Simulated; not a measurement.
The calculation used DFT PBE, scalar-relativistic, plane waves, PAW. All cells share a 420 eV cutoff and Γ-centred k meshes spaced at most about 0.3 Å⁻¹ (about 0.25 or finer for metals, 2π included). Collinear spin in cells that started with moments and kept them past the coarse steps, no spin elsewhere.

Temperature and zero-point effects are left out.

Two forms of ScSbSe3 were relaxed alike.

A. (no spin)

Space group P6/mmm (No. 191). a = 5.637 Å, b = 5.637 Å, c = 5.721 Å, α = 90.00°, β = 90.00°, γ = 120.00°
```csv
atom,site,symmetry,x,y,z
Sc,1b,6/mmm,0.0000,0.0000,0.5000
Sb,1a,6/mmm,0.0000,0.0000,0.0000
Se,3g,mmm,0.5000,0.0000,0.5000
```

B. (site moments Sc 0.4 μB)

Space group Pm-3m (No. 221). a = 5.257 Å, b = 5.257 Å, c = 5.257 Å, α = 90.00°, β = 90.00°, γ = 90.00°
```
atom  site  symmetry       x       y       z
  Sc    1a      m-3m  0.0000  0.0000  0.0000
  Sb    1b      m-3m  0.5000  0.5000  0.5000
  Se    3c    4/mm.m  0.5000  0.5000  0.0000
```

Question: Which form is favoured at zero pressure, and by what margin per atom?

Answer: A is lower, by 138 meV/atom. A has space group P6/mmm (No. 191), 31.5 Å³/atom and no gap on its mesh; B has the cubic perovskite type, space group Pm-3m (No. 221), 29.1 Å³/atom and no gap. Counting Sb or Se atoms around Sc (for each partner element, those within 1.25 times its shortest distance or 1.15 times the sum of covalent radii, where it is the nearest in units of that sum or under 1.3; the shortest distance is added where it exceeds 1.18 times the sum of covalent radii), A has Sc 8 and B has Sc 12 from 3.7 Å. Their magnetic states differ too. The lower one is the more open, so pressure narrows the difference. Both come from invented guesses. A third cell relaxed alike, in P4mm, lies 0.47 eV/atom below the lower of the two.

Spin–orbit coupling, which can matter for Sb, is left out. Another magnetic order may lie lower. Cells relaxed within their symmetry can be saddle points.

Timing: 3 of the runs behind this (PBE cell relaxation; inputs of 5 atoms) took 3.1 to 7.3 min of wall time each, on one thread of Arm Neoverse V1. Launch command: `dft run input.yaml --threads 1 --pin off --max-ram 2560MiB --backend cpu --events-out ev --progress --plain --runs-dir out`. The hosts were shared with other jobs. The program was a development build.
